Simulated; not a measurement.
## What DFT gives for NaTl

```
Tl Na
1.0
     0.01303    3.62850    3.59850
     3.61595    0.00008    3.61146
     3.59840    3.62391    0.01762
Tl Na
2 2
Cartesian
  3.6155 3.6810 3.7096
  5.4030 5.4575 5.4886
  3.5841 3.5995 7.0979
  1.8872 1.8130 1.8974
```

The numbers come from plane-wave PAW DFT: LDA, no spin polarisation, 420 eV, 4×4×4 (shifted by 0, 0, 0.5 steps) k points, fermi-dirac occupations (width 0.1112 eV). Nothing was relaxed.

Task: What is the formation energy?

Result: -0.15 eV an atom against the elements' usual phases (free molecules for gases, crystals otherwise, with no correction for O₂ or N₂), so it is bound against them; other compounds may still compete. Relaxing would lower it.

Task: Metal or insulator?

Result: It is a metal, with about 0.56 states/eV a cell as the mean within 0.25 eV of the Fermi level, mostly Tl p (80 %).

Task: What does the stress say?

Result: The pressure is 1.6 GPa (compression positive), so with the atoms held at these fractions the cell would first expand. The principal stresses -0.2, 2.3, 2.6 GPa differ, so its shape would change too.

Task: Which element gives electrons and which takes them?

Result: Bader charges in e: Na +0.71, Tl -0.71. In the mean Na gives up most and Tl takes most.

Task: What do density and ELF say about some of the short contacts?

Result: Na–Na at 2.97 Å: least valence density 0.04 e/Å³ and ELF 0.04 there, so no covalent bond. Tl–Na at 2.99 Å: least valence density 0.10 e/Å³ and ELF 0.06 there. Tl–Tl at 3.08 Å: least valence density 0.22 e/Å³ and ELF 0.29 there. Both are smooth PAW fields, read partly inside the augmentation spheres.

Task: Where is the largest force?

Result: The largest is on Na3: 0.38 eV/Å, components (0.12, 0.06, 0.36). It makes 126° with the line to a nearest neighbour, Na4 at 2.97 Å.

Origin: a known structure type with other elements, at an estimated volume, so it need not be a known compound. Caveats: the k mesh is coarse if the cell is a metal.

Time and hardware: the run behind this (4 atoms in its input) needed 29 s of wall time on one thread (processor not recorded). The program was a development build.
